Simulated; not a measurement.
# A series in temperature on LiH

Results calculated with an electronic-structure code, not measured. Harmonic vibrational free energy, entropy and heat capacity at constant volume, per atom, from the force constants of a q mesh, imaginary modes left out; plane waves with PAW datasets, Gamma-centred k mesh.

Structure of every row (space group P-3m1, No. 164):
```
cell vectors (Å)
   2.8119     0.0000     0.0000
  -1.4059     2.4351     0.0000
   0.0000     0.0000    11.8400
atoms (fractions of the cell vectors)
Li  0.00000  0.00000  0.79297
Li  0.00000  0.00000  0.00000
Li  0.00000  0.00000  0.20703
Li  0.33333  0.66667  0.40230
Li  0.66667  0.33333  0.59770
H   0.33333  0.66667  0.69544
H   0.66667  0.33333  0.89658
H   0.33333  0.66667  0.10342
H   0.66667  0.33333  0.30456
H   0.00000  0.00000  0.50000
```

Settings of every row: functional PBE; dispersion none; spin none; wave cutoff 420 eV; k mesh 12x12x2; occupations fixed; smearing width 0 eV; pressure 0 GPa; phonon method linear response; q mesh 3x3x1.

Limits: coarse q mesh; phonon interpolation lacks quadrupole term; the cell comes from a prototype or a list of computed structures and needn't be the stable phase.

| row | temperature (K) | phonon entropy (kB/atom) | phonon free energy (meV/atom) | phonon heat capacity (kB/atom) |
| --- | --- | --- | --- | --- |
| 1 | 200 | 0.648 | 107 | 1.111 |
| 2 | 300 | 1.208 | 99 | 1.659 |
| 3 | 400 | 1.742 | 86.2 | 2.047 |
| 4 | 500 | 2.228 | 69.1 | 2.306 |
| 5 | 600 | 2.665 | 48 | 2.479 |
| 6 | 700 | 3.057 | 23.3 | 2.598 |
| 7 | 800 | ? | ? | ? |
| 8 | 900 | 3.729 | -35.4 | 2.743 |
| 9 | 1000 | 4.021 | -68.8 | 2.788 |

Question: what phonon entropy should row 7 give?

Worked fit of phonon entropy. Entropy rises as the heat capacity times the change of ln T, so take t = ln(T / 300 K). The shown rows have t = -0.4055, 0, 0.2877, 0.5108, 0.6931, 0.8473, 1.0986, 1.204. Least squares give phonon entropy = 1.2268 + 1.67766 × t + 0.54488 × t² kB/atom; a straight line predicts inner rows, each left out in turn, worse (root mean square 0.13 against 0.017 kB/atom). The rows lie off it by 0.012, -0.019, -0.013, 0.002, 0.014, 0.018, 0.001, -0.016 (root mean square 0.013 kB/atom), a smooth pattern that one more power would take up: the form is only approximate. The slope at t = 0, 1.68 kB/atom, estimates the heat capacity at 300 K. The withheld row has t = 0.9808, so the fit gives 1.2268 + 1.67766 × (0.9808) + 0.54488 × (0.9808)² = 3.396 kB/atom.

The calculation gave 3.41 kB/atom. The fit lies 0.014 kB/atom (0.42 % of the column's range) below it; its largest miss of a shown row is 0.019 kB/atom.

The other values of row 7: phonon free energy -4.6 meV/atom; phonon heat capacity 2.682 kB/atom.

Cost: the PBE phonon run behind this took 10 min of wall time on one thread of Arm Neoverse V1, with a peak memory of 0.82 GiB. The command was `dft run input.yaml --threads 1 --pin off --max-ram 2048MiB --backend cpu --events-out ev --progress --plain --runs-dir out`. The host was shared, and the program was a development build.
